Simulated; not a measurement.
# zigzag MoTe2 nanoribbon (N = 5, bare edges): bands by functional, part 3 of 4

Aim: is the zigzag MoTe2 nanoribbon (N = 5, bare edges) a metal or a semiconductor?

DFT PBE, plane waves, PAW; relaxation of a wire's period (the session's first sound run).

So far, absolute moment (μB): step 2 (relaxing the period, PBE) 2.56; step 3 (the perfect wire, PBE) 2.56; step 5 (levels at the same atoms, k-mesh 1×1×18 (run 2), PBEsol PBE) 2.36; step 6 (another level of theory, cutoff 500 eV, k-mesh 1×1×18, r2SCAN PBE) 3.81.

## 8. With spin-orbit coupling, k-mesh 1×1×15

This step: DFT PBE, plane waves, fully relativistic PAW; bands of a perfect wire with spin-orbit coupling.

Spin-orbit coupling mixes the spins and splits bands that cross or touch without it, so it can open or close channels. Fully relativistic datasets take the place of the scalar ones. Against the first PBE run of this kind, the mesh along the wire has 15 points against 23.

Contents of input.yaml:

```yaml
crystal:
  lattice:
    - [20.322, 0.0, 0.0]
    - [0.0, 10.62, 0.0]
    - [0.0, 0.0, 3.5229052885]
  atoms:
    - { symbol: Mo, position: [0.202312518, 0.5, 0.0], spin: 0.95, spin_axis: [0.0, 0.0, 1.0] }
    - { symbol: Te, position: [0.37101458, 0.668856109, 0.0] }
    - { symbol: Te, position: [0.37101458, 0.331143891, 0.0] }
    - { symbol: Mo, position: [0.472803105, 0.5, 0.0] }
    - { symbol: Te, position: [0.674547634, 0.673085422, 0.0] }
    - { symbol: Te, position: [0.674547634, 0.326914578, 0.0] }
    - { symbol: Mo, position: [0.773214292, 0.5, 0.0], spin: 0.11, spin_axis: [0.0, 0.0, 1.0] }
    - { symbol: Te, position: [0.21726729, 0.691455696, 0.5] }
    - { symbol: Te, position: [0.21726729, 0.308544304, 0.5] }
    - { symbol: Mo, position: [0.315274799, 0.5, 0.5] }
    - { symbol: Te, position: [0.523569801, 0.671174677, 0.5] }
    - { symbol: Te, position: [0.523569801, 0.328825323, 0.5] }
    - { symbol: Mo, position: [0.624235497, 0.5, 0.5] }
    - { symbol: Te, position: [0.832781486, 0.657039771, 0.5], spin: 0.19, spin_axis: [0.0, 0.0, -1.0] }
    - { symbol: Te, position: [0.832781486, 0.342960229, 0.5], spin: 0.19, spin_axis: [0.0, 0.0, -1.0] }
kpoints:
  mp_grid: { grid: [1, 1, 15] }
  band_path: { path: ["Γ", Z], npoints: 50 }
scf:
  occupations: { method: fermi_dirac, width: 0.05 }
hamiltonian:
  xc: pbe
  pseudopotentials: { kind: paw_fr }
magnetization:
  noncollinear: true
  spin_orbit: true
```

Launch:

```bash
dft run input.yaml --threads 4 --pin off --max-ram 16384MiB --backend cpu --events-out ev --progress --plain --runs-dir out
```

Numbers of over 12 decimals in the logs are rounded to 6 here.

Log:

```text
[...]
Crystal: 15 atoms, lattice volume = 760.312 Å³
Basis set: ecut = 420 eV, 14839 PW (Γ)
Bands: 276, of which v1, the nominal top of the filled ones, is band 230 counted from 1 (229 counted from 0)
Symmetry: 2 space group operations + 2 with time reversal
[...]
k-points: 8 of 15
Projection manifold: j_resolved (fully-relativistic pseudo-atomic orbitals)
[...]
Starting moments: Σ|m| = 1.44 μB on 4 of 15 sites
[...]
SCF iter   1: F=—  HF=-94617.113193 eV  |F-HF|=—  |Δ(HF+E_count)|=         —  Δρ=3.76e-2  dr2=2.15e1  dr2_m=2.37e-1  ethr=3.10e-3  |M|=3.75e-1 ∫|m|=7.17e-1 μB  |m|>n=4.8e-5 m-floor=4.8e-5 τ_xc=0.0e0 mc-row=4.8e-5  β_m=0.30  ⟨swp⟩=6.2  Hψ=10178  notcnv=0  defer=80
[...]
SCF iter  16: F=—  HF=-94613.405285 eV  |F-HF|=—  |Δ(HF+E_count)|=   7.50e-7  Δρ=4.81e-4  dr2=4.63e-3  dr2_m=4.05e-4  ethr=3.58e-6  |M|=6.41e-1 ∫|m|=9.06e-1 μB  |m|>n=0.0e0 m-floor=0.0e0 τ_xc=1.7e-3 mc-row=0.0e0  β_m=0.30  ⟨swp⟩=2.0  Hψ=2245  notcnv=0  defer=180
[...]
spin-set hold released at iteration 16 (site moments' squared step at or under half its running peak, from the soft ceiling on): the magnetisation degrees of freedom join the quasi-Newton model from the next iteration; the mixer history was flushed
SCF iter  17: F=—  HF=-94613.413096 eV  |F-HF|=—  |Δ(HF+E_count)|=   7.81e-3  Δρ=2.02e-3  dr2=2.69e-1  dr2_m=7.16e-4  ethr=2.01e-6  |M|=6.67e-1 ∫|m|=9.40e-1 μB  |m|>n=0.0e0 m-floor=0.0e0 τ_xc=1.8e-3 mc-row=0.0e0  β_m=0.13  ⟨swp⟩=2.0  Hψ=2726  notcnv=0  defer=180  recentre
[...]
SCF iter  47: F=-94613.355806 eV  HF=-94613.432332 eV  |F-HF|=7.65e-2  |Δ(HF+E_count)|=   2.81e-3  Δρ=8.67e-4  dr2=7.92e-2  dr2_m=1.32e-3  ethr=1.11e-8  |M|=6.72e-1 ∫|m|=2.15e0 μB  |m|>n=0.0e0 m-floor=0.0e0 τ_xc=8.1e-3 mc-row=0.0e0  ⟨swp⟩=14.1  Hψ=12650  notcnv=0
[...]
iteration 47: the SCF's residuals had fallen too slowly under its mixing. It goes on by minimising its free energy, and can end on another state than longer mixing would; under `scf.algorithm: density_mixing` no SCF does so, but by `scf.convergence.dm_fallback`
SCF iter  48: F=—  HF=-94613.440060 eV  |F-HF|=—  |Δ(HF+E_count)|=   7.73e-3  Δρ=1.50e-3  dr2=1.50e-1  dr2_m=6.18e-4  ethr=1.11e-8  |M|=5.66e-1 ∫|m|=2.25e0 μB  |m|>n=0.0e0 m-floor=0.0e0 τ_xc=8.3e-3 mc-row=0.0e0  ⟨swp⟩=8.5  Hψ=14137  notcnv=0
[...]
SCF iter  54: F=-94613.435954 eV  HF=-94613.435954 eV  |F-HF|=1.24e-8  |Δ(HF+E_count)|=  1.46e-10  Δρ=8.65e-7  dr2=1.59e-8  dr2_m=1.20e-9  ethr=7.05e-12  |M|=5.51e-1 ∫|m|=2.47e0 μB  |m|>n=0.0e0 m-floor=0.0e0 τ_xc=9.4e-3 mc-row=0.0e0  ⟨swp⟩=1.0  Hψ=7860  notcnv=0
[...]
SCF 1 converged in 54 iterations: F = -94613.435954 eV  dr2 = 1.59e-8
[...]
WARN: pass on a band path, mesh or list of k-points: the 51 k-points are solved 28 at a time at the most, because the 14.40 GiB of host memory that the pass is priced against does not hold them all with the solver's workspace as planned. The pass can take longer, above all where fewer k-points are solved at a time than the run has threads. As a rule a larger memory budget leaves room for more at once. The budget is what a run with no `--max-ram-frac` typed is planned for, 0.8 of the host's memory or its container's limit. More memory there lifts it, and so does a share over 0.88 that is typed (of such a share the budget is ten elevenths): [rest of the remark cut]
WARN: this state was not checked for a lower one beside it: the run's test of it (scf.lower_state_search) could not run behind this SCF: none is made under non-collinear spin (noncollinear)
SCF converged after 54 iterations
Stability not told: the lowest value that the SCF's own minimisation read on its close, 1.1e-1 (residual 4.8e-3), is positive but too near zero to vouch for directions that it does not look along: no lower mode is shown, and none is ruled out
Magnetization: |M| = 0.5511 μB,  M = (+0.0000, +0.0000, +0.5511) μB
Absolute magnetization: 2.4860 μB (∫|m|, with the PAW one-centre terms)
  site 0: m = (-0.0000, -0.0000, +0.9410) μB, |m| = 0.9410 μB  (R = 1.12 Å)
  site 1: m = (+0.0000, -0.0000, +0.0094) μB, |m| = 0.0094 μB  (R = 1.13 Å)
  site 2: m = (-0.0000, -0.0000, +0.0094) μB, |m| = 0.0094 μB  (R = 1.13 Å)
  site 3: m = (-0.0000, +0.0000, -0.0047) μB, |m| = 0.0047 μB  (R = 1.13 Å)
  site 4: m = (-0.0000, +0.0000, -0.0144) μB, |m| = 0.0144 μB  (R = 1.12 Å)
  site 5: m = (-0.0000, +0.0000, -0.0144) μB, |m| = 0.0144 μB  (R = 1.12 Å)
  site 6: m = (-0.0000, -0.0000, +0.0880) μB, |m| = 0.0880 μB  (R = 1.12 Å)
  site 7: m = (+0.0000, -0.0000, -0.0149) μB, |m| = 0.0149 μB  (R = 1.12 Å)
  site 8: m = (+0.0000, -0.0000, -0.0149) μB, |m| = 0.0149 μB  (R = 1.12 Å)
  site 9: m = (+0.0000, -0.0000, -0.0220) μB, |m| = 0.0220 μB  (R = 1.14 Å)
  site 10: m = (-0.0000, +0.0000, -0.0005) μB, |m| = 0.0005 μB  (R = 1.13 Å)
  site 11: m = (-0.0000, -0.0000, -0.0005) μB, |m| = 0.0005 μB  (R = 1.13 Å)
  site 12: m = (+0.0000, -0.0000, -0.0286) μB, |m| = 0.0286 μB  (R = 1.13 Å)
  site 13: m = (+0.0000, -0.0000, -0.1740) μB, |m| = 0.1740 μB  (R = 1.12 Å)
  site 14: m = (+0.0000, +0.0000, -0.1740) μB, |m| = 0.1740 μB  (R = 1.12 Å)
Free energy (F): -94613.435954 eV
[...]
Internal energy: -94613.369282 eV  (E = F + TS)
E sigma→0 (E₀):  -94613.402618 eV
Entropy (-TS):   -0.066672 eV (-4.445 meV/atom)
Fermi energy:    4.051721 eV
[...]
--- Band table (eV; the first three rows and the last of 8) ---
  k-point 0: bands = [... 226 lower, 3.5849, 3.6307, 3.7682, 3.8254, 4.1068, 4.2004, 4.3983, 4.7580, ... 42 higher]
  k-point 1: bands = [... 226 lower, 3.5005, 3.6571, 3.7959, 3.8389, 4.0889, 4.1832, 4.4514, 4.5672, ... 42 higher]
  k-point 2: bands = [... 226 lower, 3.4724, 3.6703, 3.7192, 3.9515, 4.0451, 4.1091, 4.3988, 4.5536, ... 42 higher]
  k-point 7: bands = [... 226 lower, 3.4364, 3.9030, 3.9252, 4.0165, 4.2714, 4.3301, 4.3849, 4.4011, ... 42 higher]
```

Elapsed: 89 min, on 4 threads of Arm Neoverse V2, shared host; peak memory 14 GiB.

Numbers from this step:

```
energy at zero smearing : -94613.4026 eV
total moment            : 0.5511 μB
absolute moment         : 2.486 μB
```

The electronic bands at the labelled points (eV, zero at the Fermi level; # counts the bands kept):

| point | #43 | #44 | #45 | #46 | #47 | #48 | #49 | #50 |
| --- | --- | --- | --- | --- | --- | --- | --- | --- |
| Γ | -0.47 | -0.42 | -0.28 | -0.23 | 0.06 | 0.15 | 0.35 | 0.71 |
| halfway | -0.49 | -0.39 | -0.27 | -0.16 | 0.01 | 0.08 | 0.48 | 0.55 |
| Z | -0.59 | -0.17 | -0.13 | -0.06 | 0.21 | 0.31 | 0.33 | 0.36 |

Bands cross the Fermi level, as under PBE at the relaxed period, with an absolute moment of 2.49 μB a cell.

## 9. Strain along the wire, period over the relaxed period 1.06

This step: DFT PBE, plane waves, PAW; relaxation at a fixed period.

The period is set to 1.06 times the relaxed one and the atoms relax within it: strain changes bond lengths and angles, which shifts the bands against each other.

The cell differs from the one that the last finished run ended in (c 3.523 → 3.734 Å).

Contents of input.yaml:

```yaml
crystal:
  lattice:
    - [20.322, 0.0, 0.0]
    - [0.0, 10.62, 0.0]
    - [0.0, 0.0, 3.7342796059]
  atoms:
    - { symbol: Mo, position: [0.202312518, 0.5, 0.0], spin: 0.95 }
    - { symbol: Te, position: [0.37101458, 0.668856109, 0.0] }
    - { symbol: Te, position: [0.37101458, 0.331143891, 0.0] }
    - { symbol: Mo, position: [0.472803105, 0.5, 0.0] }
    - { symbol: Te, position: [0.674547634, 0.673085422, 0.0] }
    - { symbol: Te, position: [0.674547634, 0.326914578, 0.0] }
    - { symbol: Mo, position: [0.773214292, 0.5, 0.0], spin: 0.11 }
    - { symbol: Te, position: [0.21726729, 0.691455696, 0.5] }
    - { symbol: Te, position: [0.21726729, 0.308544304, 0.5] }
    - { symbol: Mo, position: [0.315274799, 0.5, 0.5] }
    - { symbol: Te, position: [0.523569801, 0.671174677, 0.5] }
    - { symbol: Te, position: [0.523569801, 0.328825323, 0.5] }
    - { symbol: Mo, position: [0.624235497, 0.5, 0.5] }
    - { symbol: Te, position: [0.832781486, 0.657039771, 0.5], spin: -0.19 }
    - { symbol: Te, position: [0.832781486, 0.342960229, 0.5], spin: -0.19 }
magnetization:
  spin_polarized: true
kpoints:
  mp_grid: { grid: [1, 1, 17] }
  band_path: { path: ["Γ", Z], npoints: 50 }
scf:
  occupations: { method: fermi_dirac, width: 0.05 }
hamiltonian:
  xc: pbe
relax:
  max_steps: 40
  f_tol: 0.02
output:
  stress: true
```

Log:

```text
Warning: output.stress: scf.convergence.dr2_threshold = 1e-7 eV (the SCF's general default) is looser than the 1.5e-9 eV advised for a printed stress (1e-10 eV for each atom of the cell: 15). What an SCF threshold leaves in a stress goes as its square root, and in the free energy as the threshold itself, and one threshold admits the most on a small cell: [figures from the program's tests cut] Every solve of this run  [...]
Engine: dft, aarch64-unknown-linux-gnu
Pseudopotentials: kind: paw
Pseudopotential: Mo, paw, valence charge 14, recommended cutoff 420 eV (normal), Mo.paw
Pseudopotential: Te, paw, valence charge 16, recommended cutoff 420 eV (normal), Te.paw
Functional definition: PBE
  parameter kappa = 0.804
  parameter beta = 0.066725
  exchange = pbe_x(kappa = kappa, mu = beta*pi^2/3)
  correlation = pbe_c(beta = beta)
Crystal: 15 atoms, lattice volume = 805.931 Å³
Basis set: ecut = 420 eV, 15761 PW (Γ), exchange–correlation on 288×144×50 points (8 copies of the dense FFT grid, shifted against one another)
Bands: 139, of which v1, the nominal top of the filled ones, is band 115 counted from 1 (114 counted from 0)
Symmetry: 4 space group operations
Space group: Pmm2 (ITA 25), of the structure as read, at distance tolerance 9.3e-5 Å
Magnetic group: BNS 25.57 (UNI 155), of the structure as read, at distance tolerance 9.3e-5 Å
k-points: 9 of 17
Non-local potential: Mo, projectors of the file, l = 0: 3, l = 1: 2, l = 2: 2, l = 3: 1
Non-local potential: Te, projectors of the file, l = 0: 2, l = 1: 2, l = 2: 2, l = 3: 2
PAW form: soft (Blöchl's): semilocal exchange-correlation on the pseudo side does not see the compensation charge
PAW one-centre angular grid: Mo, 590 points (default); XC on 64 Gauss nodes
PAW one-centre angular grid: Te, 590 points (default); XC on 64 Gauss nodes
Initial density: superposition of atomic densities (neutral atoms: chi_scale 0, normalization atom)
Starting moments: Σ|m| = 1.44 μB on 4 of 15 sites
Initial wavefunctions: pseudopotential atomic-orbital guess
Functional: x = pbe(κ = 0.804, μ = 0.219515), c = pbe(β = 0.066725)
SCF iter   1: F=—  HF=-94583.355653 eV  |F-HF|=—  |Δ(HF+E_count)|=         —  Δρ=1.79e-2 (↑1.79e-2 ↓1.74e-2)  dr2=1.53e1  dr2_m=3.17e-2  M=0.415 μB ∫|m|=1.468 μB  β_m=0.30  ethr=3.10e-3  ⟨swp⟩=7.2  Hψ=9615  notcnv=0
Mixer restart at iter 1: flushing history
preconditioner: auto → LDOS  [metal: Δε(μ)=0.014 eV  Ē_g=6.851 eV  σ=0.050 eV  W_gap=0.07  n_scr=158 (ndim 8)  ℏωp=12.4 eV  f_vac=0.450  D(μ)=12.64/eV (n_scr^D=48)]
spin=Collinear: LDOS preconditioning applied to the charge; magnetization (m = ρ↑ − ρ↓) channel mixes plain (no charge-response kernel on spin).
[...]
spin=Collinear: LDOS preconditioning applied to the charge; magnetization (m = ρ↑ − ρ↓) channel mixes plain (no charge-response kernel on spin).
[...]
Step cancelled. What follows is not a result of the run: it is the report of the last solve that finished, which converged after 13 SCF iterations.
Magnetization: -1.2678 μB (114.3661 up, 115.6339 down)
Absolute magnetization: 1.3484 μB (∫|ρ↑−ρ↓|, with the PAW one-centre terms)
Spin contamination: 0.1056 ħ² per cell (⟨S²⟩ above its minimum at these occupations)
Per-site moments (μB) at R_I (Å): [(-0.000438064, 1.038230), (0.000117853, 1.129647), (0.000117853, 1.129647), (-0.015681, 1.129647), (-0.017808, 1.107800), (-0.017808, 1.107800), (-0.260418, 1.107800), (-0.000166209, 1.121369), (-0.000166209, 1.121369), (-0.000550034, 1.038230), (0.000135388, 1.124449), (0.000135388, 1.124449), (-0.012327, 1.124449), (-0.197516, 1.125292), (-0.197516, 1.125292)]
Free energy (F): -94580.458556 eV
Harris-Foulkes:  -94580.458559 eV  (|F-HF|=3.38e-6)
Internal energy: -94580.405495 eV  (E = F + TS)
E sigma→0 (E₀):  -94580.432025 eV
Entropy (-TS):   -0.053060 eV (-3.537 meV/atom)
Fermi energy:    3.542568 eV
--- Per-component energies (eV) ---
  E_band       = -4959.656193
  E_kinetic    = 4012.481913
  E_local      = -79985.023403  (includes V_loc(G=0)·N_el)
  E_nonlocal   = -2380.857694
  E_hartree    = 40050.520047
  E_xc         = -2156.535009
  E_vxc        = -2181.082486  (∫ρ·V_xc dr)
  E_paw        = -62634.789858  (= ΣΔE_a)
  E_vpaw       = -4526.362903  (= ΣTr[D̂ρ^β])
  E_aug_tail   = -0.001548  (compensation charges beyond the density's cutoff)
  E_ewald      = 8513.800058
  E_smearing   = -0.053060  (= −TS)
  E_closure    = -0.000000  (closes the sum)
  Σ components = -94580.458556   (vs F -94580.458556, Δ=0.00e0)
--- Forces (eV/Å), atoms counted from 1 ---
  atom   1  Mo    -0.33193605     0.00000000     0.00000000
  atom   2  Te     0.10643852    -0.03776869     0.00000000
  atom   3  Te     0.10643852     0.03776869     0.00000000
  atom   4  Mo     0.11989465     0.00000000     0.00000000
  atom   5  Te    -0.02524952     0.01118845     0.00000000
  atom   6  Te    -0.02524952    -0.01118845     0.00000000
  atom   7  Mo    -0.07078868     0.00000000     0.00000000
  atom   8  Te    -0.06631858     0.06799732     0.00000000
[...]
atom  12  Te    -0.01416139    -0.00294377     0.00000000
  atom  13  Mo     0.00980053     0.00000000     0.00000000
  atom  14  Te     0.02665795     0.21380498     0.00000000
  atom  15  Te     0.02665795    -0.21380498     0.00000000
  max |Σ_I F_I| component: 2.89e-4 eV/Å
--- Band table (eV; the first three rows and the last of 18) ---
  k-point 0 ↑: bands = [... 111 lower, 2.6107, 2.8832, 3.0914, 3.2519, 3.4706, 3.9654, 4.5104, 4.5802, ... 20 higher]
  k-point 1 ↑: bands = [... 111 lower, 2.6193, 2.7396, 2.8781, 3.4901, 3.5362, 3.9415, 4.4784, 4.5496, ... 20 higher]
  k-point 2 ↑: bands = [... 111 lower, 2.6026, 2.6470, 2.8507, 3.6874, 3.7103, 3.8789, 4.4358, 4.4879, ... 20 higher]
  k-point 8 ↓: bands = [... 111 lower, 2.5871, 2.7540, 3.0737, 3.2555, 3.4541, 3.5377, 4.0806, 4.1042, ... 20 higher]
End of that report.
Error: SIGTERM received: cancelled by the caller after 8 completed SCF iterations
```

Run time: 16 min. Hardware: 4 threads; peak memory 3 GiB.

The run was cut off at its time limit.

The program's message: “Error: SIGTERM received: cancelled by the caller after 8 completed SCF iterations”

[end of part 3 of 4]

[Logs are printed without paths, hosts, clocks, repeated set-up lines and the standing remarks that a program may print on its own settings, such as how far it seeks lower states.]

[Hosts, paths, dates, database ids (printed as entryN), source tags and the programs' standing remarks are cut or masked in the printed files.]
